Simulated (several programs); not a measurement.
**GeSe (honeycomb monolayer) from semi-empirical methods to plane-wave DFT**

GeSe as a honeycomb monolayer, relaxed with r2SCAN in the unnamed code, was computed with several methods. The sheet's in-plane cell has a = 3.632 Å, b = 3.632 Å (γ = 120.0°), and its outermost atoms lie 1.43 Å apart along the normal. Around Ge lie 3 Se at 2.54 Å; around Se lie 3 Ge at 2.54 Å. (Calculated; spin-unpolarised; the phase may be known or hypothetical.)

```
CELL_PARAMETERS angstrom
3.63200 0.00000 0.00000
-1.81600 3.14540 0.00000
0.00000 0.00000 26.68608
ATOMIC_POSITIONS crystal
Ge 0.33333 0.66667 0.28057
Se 0.66667 0.33333 0.33398
```
The sheet repeats along a and b alone.

Gaps and times are for a single point on this cell. Times are rough, from shared hosts (AMD EPYC 7R13 Processor; Arm Neoverse V1; NVIDIA H100 80GB HBM3), and each method has its own mesh and cell size. PM6 (MOPAC), PM7 (MOPAC), GFN1-xTB (tblite), GFN2-xTB (tblite) treat a cluster of cells at its zone centre, which samples few k points: where these miss a band edge, the gap comes out too large for that reason alone. Gaps from k meshes are read at a limited set of points (mesh, symmetry points, PBE's band edges), so each method's own least gap may be somewhat smaller. xTB and the PM methods were fitted mostly to molecules, and can miss a solid's gap by electronvolts. Minimal bases can be far off for gaps. Times of the plane-wave ladder aren't listed, since it ran on unlike processors and cards. GLLB-SC's gap includes the derivative discontinuity. d marks a direct gap, i an indirect one (no mark: not told apart).

| method | kind | gap (eV) | atoms computed | processor time |
| --- | --- | --- | --- | --- |
| PM6 (MOPAC) | semi-empirical | 4.98 | cluster | – |
| PM7 (MOPAC) | semi-empirical | 4.36 | cluster | – |
| GFN1-xTB (tblite) | tight binding | 2.12 | cluster | – |
| GFN2-xTB (tblite) | tight binding | 2.39 | cluster | – |
| PBE/single zeta (GPAW) | small basis | 2.24 i | 2 | – |
| light PBE (260 eV and a coarse mesh) | light plane-wave | 2.29 i | 2 | 4.2 s |
| LDA | semilocal | 2.20 i | 2 | – |
| PBE | semilocal | 2.29 i | 2 | – |
| PBE+SOC | semilocal | 2.24 i | 2 | – |
| r2SCAN | semilocal | 2.62 i | 2 | – |
| HSE06+SOC | hybrid | 2.95 i | 2 | – |
| LC-ωPBE | hybrid | 7.59 i | 2 | – |
| r2SCANh | hybrid | 3.13 i | 2 | – |
| GLLB-SC (GPAW) | model potential | 3.81 | 2 | – |
| PBE0 | hybrid | 3.70 i | 2 | – |
| HSE06 | hybrid | 3.01 i | 2 | – |

Against HSE06 (3.01 eV) and with closed or daggered gaps left aside, the nearest gap at the points sampled is that of HSE06+SOC (-0.06 eV) and the farthest that of LC-ωPBE (+4.58 eV). HSE06 is only a yardstick of convenience, and nearness to it can be luck.

Only the rows marked +SOC include spin-orbit coupling.
